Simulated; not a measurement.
**InGaN2: rattling a relaxed structure**

It was reached by relaxing an invented guess, and it needn't be the stable form of this composition.

Theory: DFT PBE, scalar-relativistic, plane waves, PAW. Cutoff 420 eV; k points 10×10×8 on the computed 4-atom cell (Γ-centred); Gaussian smearing, width 0.01 eV; no spin polarisation.

The cell below (4 atoms, space group P-4m2 (No. 115)) is relaxed within its symmetry.

```xyz
4
Lattice="3.3770 0.0000 0.0000 0.0000 3.3770 0.0000 0.0000 0.0000 4.8390" Properties=species:S:1:pos:R:3 pbc="T T T"
In    0.0000    0.0000    0.0000
Ga    1.6885    1.6885    2.4195
N     1.6885    0.0000    1.3520
N     0.0000    1.6885    3.4870
```

For the test a repeat of it with 8 atoms (edges 3.38, 4.84, 6.75 Å) was strained at random (σ = 1.5 % a component), the atoms were moved at random (σ = 0.05 Å), and all was relaxed again on a coarse 6×4×4 mesh (in the run’s order of axes) with 0.20 eV smearing, with no symmetry imposed.

Task: What happens?

Result: It returns, within 1 meV/atom of the unmoved cell on that mesh and with the same symmetry when read at 0.1 Å. So it is stable against the distortions that fit this cell and that this random move excites. Modes that don't fit the cell aren't tested.

Wall time of the runs, where recorded: PBE single point (8 atoms), 16 s; PBE cell relaxation (2 runs, 4 to 8 atoms), 79 s to 2.5 min each. They ran on one thread of Arm Neoverse V1. The times give a sense of scale, and aren't a controlled comparison. The hosts were shared, and the program was a development build.
